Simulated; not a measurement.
Level of theory: DFT PBE, scalar-relativistic, plane waves, PAW. All cells share a 420 eV cutoff and Γ-centred k meshes spaced at most about 0.3 Å⁻¹ (about 0.25 or finer for metals, 2π included). No spin polarisation.

Temperature and zero-point effects are left out.

Question: Order these relaxed structures of Zn₃CuS₄ by energy, lowest first, with the energy over the lowest of them.
A.

```
CELL_PARAMETERS angstrom
5.05266 0.00000 0.00000
0.00000 5.05266 0.00000
0.00000 0.00000 5.05266
ATOMIC_POSITIONS crystal
Zn 0.00000 0.50000 0.50000
Zn 0.50000 0.00000 0.50000
Zn 0.50000 0.50000 0.00000
Cu 0.00000 0.00000 0.00000
S 0.50000 0.00000 0.00000
S 0.00000 0.00000 0.50000
S 0.00000 0.50000 0.00000
S 0.50000 0.50000 0.50000
```

B.

```
CELL_PARAMETERS angstrom
5.38793 0.00000 0.00000
0.00000 5.38793 0.00000
0.00000 0.00000 5.38793
ATOMIC_POSITIONS crystal
Zn 0.50000 0.50000 0.00000
Zn 0.50000 0.00000 0.50000
Zn 0.00000 0.50000 0.50000
Cu 0.00000 0.00000 0.00000
S 0.75400 0.75400 0.24600
S 0.75400 0.24600 0.75400
S 0.24600 0.75400 0.75400
S 0.24600 0.24600 0.24600
```

C.

```
CELL_PARAMETERS angstrom
5.48909 0.00000 0.00000
0.00000 5.48909 0.00000
0.00000 0.00000 5.48909
ATOMIC_POSITIONS crystal
Zn 0.00000 0.00000 0.50000
Zn 0.00000 0.50000 0.00000
Zn 0.50000 0.00000 0.00000
Cu 0.00000 0.00000 0.00000
S 0.24979 0.24979 0.24979
S 0.24979 0.75021 0.75021
S 0.75021 0.24979 0.75021
S 0.75021 0.75021 0.24979
```

Answer: B (0 meV/atom), C (148 meV/atom), A (229 meV/atom). Forms: B P-43m; C P-43m; A Pm-3m. Counting S atoms around Cu and Zn (those within 1.25 times the shortest such distance or 1.15 times the sum of covalent radii, 1.27 where that leaves under three): B has Zn 4, Cu 4; C has Zn 4, Cu 4; A has Zn 6, Cu 6. All come from invented guesses.

In P-43m at 19.6 Å³/atom, P-43m at 20.7 Å³/atom, Pm-3m an odd number of electrons in the primitive cell allows no gap without spin; a larger cell or a magnetic state could open one. A magnetic state wasn't ruled out in cells without spin, among them P-43m at 19.6 Å³/atom, P-43m at 20.7 Å³/atom, Pm-3m. No Hubbard U is applied to the 3d shell of Cu. Cells relaxed within their symmetry can be saddle points. Some types were kept out of the candidates beforehand, so the set may lack a known form.
